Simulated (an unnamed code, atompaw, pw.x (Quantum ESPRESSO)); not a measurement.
From atom to crystal: PAW (atompaw) potential for Ta

| Property | Result |
| --- | --- |
| Element | tantalum (Ta) |
| Generator | atompaw 4.2.0.5 |
| Type | PAW |
| Functional | PBEsol |
| Relativity | scalar-relativistic |
| Frozen core | [Kr] 4d10 4f14 |
| Valence charge | 13 |
| Reference configuration | 5s2 5p6 5d3 6s2 6p0 |
| Partial waves | 5s (bound): rc 2.00 bohr; 6s (bound): rc 2.90 bohr; 5p (bound): rc 2.15 bohr; 6p (bound, empty): rc 2.60 bohr; 5d (bound): rc 2.90 bohr; 5d channel at 2.9 Ry: rc 2.90 bohr |
| Local potential | bessel scheme, radius 2.25 bohr |
| Core correction | smooth core density matched at 2.35 bohr |
| Augmentation charge | besselshape compensation charge, radius 2.15 bohr; PAW radius 2.90 bohr; waves and projectors: custom polynom gramschmidtortho |

Crystal test: bcc Ta in pw.x 7.5, no spin, 14³ k-points, Fermi–Dirac smearing 0.01 Ry, cutoffs 45/450 Ry. The reference is all-electron LAPW (unnamed code) with the same functional, mesh and smearing; V0 and B0 come from Birch–Murnaghan fits to the pressures at five volumes. Errors are pseudo minus all-electron; Δ is the rms difference of the E(V) curves that follow from these fits, minima aligned, over ±6 % about the mean V0. Mesh and smearing are coarse, so the numbers serve the comparison and aren't converged zero-temperature values; the lattice is a test structure that the element need not adopt.

All-electron: a0 = 3.282 Å (V0 = 17.68 Å³/atom), B0 = 206.9 GPa.

Problem. How far does the potential miss the all-electron equation of state?

Solution. mean pressure error (GPa): +8.67; a0 (Å): 3.325; a0 error (%): +1.29; B0 error (%): -2.6; Δ (meV/atom): 31.1. The largest radius (2.90 bohr) exceeds half the bond length (2.68 bohr), so the spheres overlap, which is one possible source of error among others. This is a poor potential for the solid.

```
V (Å³/atom)  P all-electron (GPa)  P pseudo (GPa)
     16.673                 13.61           23.79
     17.112                  7.22           16.56
     17.551                  1.56           10.14
     17.990                 -3.46            4.46
     18.429                 -7.90           -0.58
```

Problem. At the middle volume, how do free energy and pressure move when the wave cutoff is lowered (ecutrho held at 450 Ry)?

Solution.

| cutoff (Ry) | shift of F (meV/atom) | shift of P (GPa) |
| --- | --- | --- |
| 20 | +186.4 | -1.32 |
| 27 | +48.3 | -1.57 |
| 36 | +6.4 | +0.12 |

The run at the middle volume (104 k-points, 7 iterations) took about 9.4 s on one core of a shared host (Intel(R) Xeon(R) 6975P-C, 192 threads, 378 GiB, load 68).
